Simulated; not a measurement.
Computed with DFT PBE, scalar-relativistic, plane waves, PAW. Settings: cutoff 420 eV, Γ-centred meshes spaced at most about 0.3 Å⁻¹ (2π included), Gaussian smearing. No spin polarisation.

These are static total energies at zero pressure.

Problem. Order these relaxed structures of HfCl2F2 by energy, lowest first, with the energy over the lowest of them.
1.

Space group P-3m1 (No. 164). a = 3.726 Å, b = 3.726 Å, c = 8.068 Å, α = 90.00°, β = 90.00°, γ = 120.00°
| atom | site | symmetry | x | y | z |
| --- | --- | --- | --- | --- | --- |
| Hf | 1a | -3m. | 0.0000 | 0.0000 | 0.0000 |
| Cl | 2d | 3m. | 0.3333 | 0.6667 | 0.7357 |
| F | 2d | 3m. | 0.3333 | 0.6667 | 0.0622 |

2.

Space group I4/mmm (No. 139). a = 5.471 Å, b = 5.471 Å, c = 6.253 Å, α = 90.00°, β = 90.00°, γ = 90.00°
```json
{"atom": "Hf", "site": "2a", "symmetry": "4/mmm", "x": "0.0000", "y": "0.0000", "z": "0.0000"}
{"atom": "Cl", "site": "4d", "symmetry": "-4m2", "x": "0.0000", "y": "0.5000", "z": "0.2500"}
{"atom": "F", "site": "4e", "symmetry": "4mm", "x": "0.0000", "y": "0.0000", "z": "0.6949"}
```

Solution. 1 (0 meV/atom), 2 (371 meV/atom). Counting Cl or F atoms around Hf (for each partner element, those within 1.25 times its shortest distance or 1.15 times the sum of covalent radii, where it is the nearest in units of that sum or under 1.3; a plus sign parts groups by distance over the sum of covalent radii): cell 1 has Hf 6+6; cell 2 has Hf 2+8. Both come from invented guesses. The lowest form computed isn't among them: it has space group Cmmm (No. 65), 24.5 Å³/atom and lies 0.46 eV/atom below the best shown.

No dispersion correction is applied, so the spacing and binding between layers, chains or molecules are poorly described (P-3m1), and this can change margins and order among such cells. These runs have no spin–orbit coupling, which can matter for Hf. Cells relaxed within their symmetry can be saddle points. Some structure types and database cells were kept out of the candidates from the start, so a known form may be missing.
